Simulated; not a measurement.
Theory: DFT PBE, scalar-relativistic, plane waves, PAW. All cells share a 420 eV cutoff and Γ-centred k meshes spaced at most about 0.3 Å⁻¹ (about 0.25 or finer for metals, 2π included). No spin polarisation.

Temperature and zero-point effects are left out.

Two forms of Nb2GaP3 were relaxed alike.

A.

```
Nb Ga P
1.0
     6.50660    0.00000    0.00000
    -3.25330    5.63488    0.00000
     0.00000    0.00000    3.28892
Nb Ga P
2 1 3
Cartesian
  0.0000 3.7566 1.6445
  3.2533 1.8783 1.6445
  0.0000 0.0000 1.6445
  -1.6267 2.8174 0.0000
  3.2533 0.0000 0.0000
  1.6267 2.8174 0.0000
```

B.

```
Nb Ga P
1.0
     4.17774    0.00000    0.00000
    -2.08887    3.61803    0.00000
     0.00000    0.00000    6.34033
Nb Ga P
2 1 3
Direct
  0.33333 0.66667 0.28737
  0.33333 0.66667 0.71263
  0.66667 0.33333 0.00000
  0.66667 0.33333 0.50000
  0.00000 0.00000 0.00000
  0.00000 0.00000 0.50000
```

Problem. Which form is favoured at zero pressure, and by what margin per atom?

Solution. A is lower, by 259 meV/atom. A has space group P6/mmm (No. 191), 20.1 Å³/atom and no gap on its mesh; B has space group P-6m2 (No. 187), 16.0 Å³/atom and no gap. Counting P atoms around Ga and Nb (those within 1.25 times the shortest such distance or 1.15 times the sum of covalent radii; a plus sign parts nearer from farther groups; the shortest distance is added where it is long for a bond), A has Nb 6, Ga 12 from 3.6 Å and B has Nb 6+3, Ga 3. B holds P–P nets (shortest 2.41 Å); in A the shortest P–P distance is 3.25 Å. The lower one is the more open, so pressure narrows the difference. In A, around Nb lie 6 P at 2.50 Å, 2 Nb at 3.29 Å, 3 Ga at 3.76 Å and 3 Nb at 3.76 Å; Ga is surrounded by 2 Ga at 3.29 Å, 12 P at 3.65 Å and 6 Nb at 3.76 Å; P is surrounded by 4 Nb at 2.50 Å, 6 P at 3.25–3.29 Å and 4 Ga at 3.65 Å. In B, Nb is surrounded by 1 Nb at 2.70 Å, 6 P at 2.76 Å, 3 P at 3.02 Å and 3 Ga at 3.02 Å; Ga has 3 P at 2.41 Å, 6 Nb at 3.02 Å and 2 P at 3.17 Å; P on its first site is surrounded by 3 P at 2.41 Å, 6 Nb at 2.76 Å and 2 Ga at 3.17 Å; 2 more sites not described. Both come from invented guesses. The lowest form computed isn't among them: it has Nb and Ga ordered on rock salt sites, space group P-3m1 (No. 164), 17.0 Å³/atom and lies 0.34 eV/atom below the best shown.

Cells relaxed within their symmetry can be saddle points. Some structure types and database cells were kept out of the candidates from the start, so a known form may be missing.
